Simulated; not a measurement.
input.yaml

```yaml
crystal:
  lattice:
    - [7.6936840406, 0.0, 0.0]
    - [0.0, 7.6936840406, 0.0]
    - [0.0, 0.0, 7.6936840406]
  atoms:
    - { symbol: Sr, position: [0.0, 0.0, 0.0] }
    - { symbol: Sr, position: [0.5, 0.5, 0.5] }
    - { symbol: Sr, position: [0.25, 1.0, 0.5] }
    - { symbol: Sr, position: [0.75, 1.0, 0.5] }
    - { symbol: Sr, position: [0.5, 0.25, 1.0] }
    - { symbol: Sr, position: [0.5, 0.75, 1.0] }
    - { symbol: Sr, position: [0.0, 0.5, 0.25] }
    - { symbol: Sr, position: [0.0, 0.5, 0.75] }
hamiltonian:
  xc: r2scan
  pseudopotentials:
    kind: paw
    paw:
      Sr: "pseudopotentials/Sr.paw"
basis:
  ecutwfc: 500
  fft_grid_basis: typed
kpoints:
  mp_grid: { grid: [5, 5, 5], shift: [0, 0, 0] }
magnetization:
  spin_polarized: false
scf:
  occupations: { method: fermi_dirac, width: 0.1 }
```

Terminal output

```
Engine: dft, x86_64-unknown-linux-gnu
Pseudopotentials: kind: paw
Pseudopotential: Sr, paw, valence charge 10, recommended cutoff 500 eV (meta_gga) 
Functional definition: r2SCAN
  parameter k0 = 0.174
  parameter k1 = 0.065
  parameter a1 = 4.9479
  exchange = r2scan_x(k0 = k0, k1 = k1, a1 = a1)
  correlation = r2scan_c
Crystal: 8 atoms, lattice volume = 455.411 Å³
Basis set: ecut = 500 eV, 11513 PW (Γ), exchange–correlation on 240×240×240 points (64 copies of the dense FFT grid, shifted against one another)
Bands: 48, of which v1, the nominal top of the filled ones, is band 40 counted from 1 (39 counted from 0)
Symmetry: 48 space group operations
Space group: Pm-3n (ITA 223), of the structure as read, at distance tolerance 7.7e-5 Å
k-points: 10 of 125
Non-local potential: Sr, projectors of the file, l = 0: 3, l = 1: 2, l = 2: 2
PAW form: soft (Blöchl's): semilocal exchange-correlation on the pseudo side does not see the compensation charge
PAW frozen core: Sr, regenerated for the run's functional (the file was generated under x = pbe(κ = 0.804, μ = 0.2195149727645171), c = pbe(β = 0.06672455060314922))
PAW one-centre angular grid: Sr, 302 points (default); XC on 160 Gauss nodes
Initial density: superposition of atomic densities (neutral atoms: chi_scale 0, normalization atom), corrected by the library's trained network
Initial wavefunctions: pseudopotential atomic-orbital guess
Functional: x = r2scan, c = r2scan; τ floored in thin density (d = 2e-4 eV/Å³)
SCF iter   1: F=—  HF=-28440.582604 eV  |F-HF|=—  |Δ(HF+E_count)|=         —  Δρ=2.71e-3  dr2=5.52e-2  dr2_τ=1.60e-2  ethr=1.77e-3  ⟨swp⟩=16.6  Hψ=6369  notcnv=0
automatic band count: the SCF goes on with 56 bands, as 48 were too few: the levels above may hold too much charge
SCF iter   2: F=—  HF=-28440.769303 eV  |F-HF|=—  |Δ(HF+E_count)|=   1.87e-1  Δρ=1.96e-3  dr2=3.43e-2  dr2_τ=9.82e-4  ethr=6.90e-5  ⟨swp⟩=2.1  Hψ=1126  notcnv=0
SCF iter   3: F=—  HF=-28440.772844 eV  |F-HF|=—  |Δ(HF+E_count)|=   3.54e-3  Δρ=5.72e-4  dr2=4.23e-3  dr2_τ=8.16e-5  ethr=4.29e-5  ⟨swp⟩=3.0  Hψ=968  notcnv=0
SCF iter   4: F=—  HF=-28440.773143 eV  |F-HF|=—  |Δ(HF+E_count)|=   2.99e-4  Δρ=1.38e-4  dr2=8.85e-5  dr2_τ=1.26e-5  ethr=5.29e-6  ⟨swp⟩=2.9  Hψ=1070  notcnv=0
SCF iter   5: F=—  HF=-28440.772920 eV  |F-HF|=—  |Δ(HF+E_count)|=   2.23e-4  Δρ=3.21e-5  dr2=6.77e-6  dr2_τ=1.88e-7  ethr=1.11e-7  ⟨swp⟩=2.9  Hψ=1127  notcnv=0
SCF iter   6: F=—  HF=-28440.772922 eV  |F-HF|=—  |Δ(HF+E_count)|=   2.37e-6  Δρ=1.16e-5  dr2=1.13e-6  dr2_τ=3.82e-8  ethr=8.46e-9  ⟨swp⟩=3.0  Hψ=1112  notcnv=0
SCF iter   7: F=-28440.772923 eV  HF=-28440.772923 eV  |F-HF|=2.74e-9  |Δ(HF+E_count)|=   6.69e-7  Δρ=2.83e-6  dr2=6.29e-8  dr2_τ=1.04e-9  ethr=1.25e-10  ⟨swp⟩=2.1  Hψ=1799  notcnv=0
SCF 1 converged in 7 iterations: F = -28440.772923 eV  dr2 = 6.29e-8
SCF converged after 7 iterations
Free energy (F): -28440.772923 eV
Harris-Foulkes:  -28440.772923 eV  (|F-HF|=2.74e-9)
Internal energy: -28440.495373 eV  (E = F + TS)
E sigma→0 (E₀):  -28440.634148 eV
Entropy (-TS):   -0.277550 eV (-34.694 meV/atom)
Fermi energy:    4.840731 eV
--- Per-component energies (eV) ---
  E_band       = -1170.185201
  E_kinetic    = 1933.530094
  E_local      = -6252.955633  (includes V_loc(G=0)·N_el)
  E_nonlocal   = 1616.659729
  E_hartree    = 1591.887919
  E_xc         = -1287.928958
  E_vxc        = -1392.325246  (∫ρ·V_xc dr)
  E_paw        = -21725.725498  (= ΣΔE_a)
  E_vpaw       = -333.482434  (= ΣTr[D̂ρ^β])
  E_aug_tail   = -0.000005  (compensation charges beyond the density's cutoff)
  E_vtau       = 74.614589  (kinetic-family band-sum trace: ∫τ·v_τ [+ j·A + Jᵃ·Aᵃ] dr)
  E_ewald      = -4314.794728
  E_core_change = -1.168292  (= ΣΔE_core)
  E_smearing   = -0.277550  (= −TS)
  E_closure    = -0.000000  (closes the sum)
  Σ components = -28440.772923   (vs F -28440.772923, Δ=0.00e0)
```

Cost: the run behind this (8 atoms in its input) took 30 s of wall time on 2 threads (processor not recorded). The program was a development build.
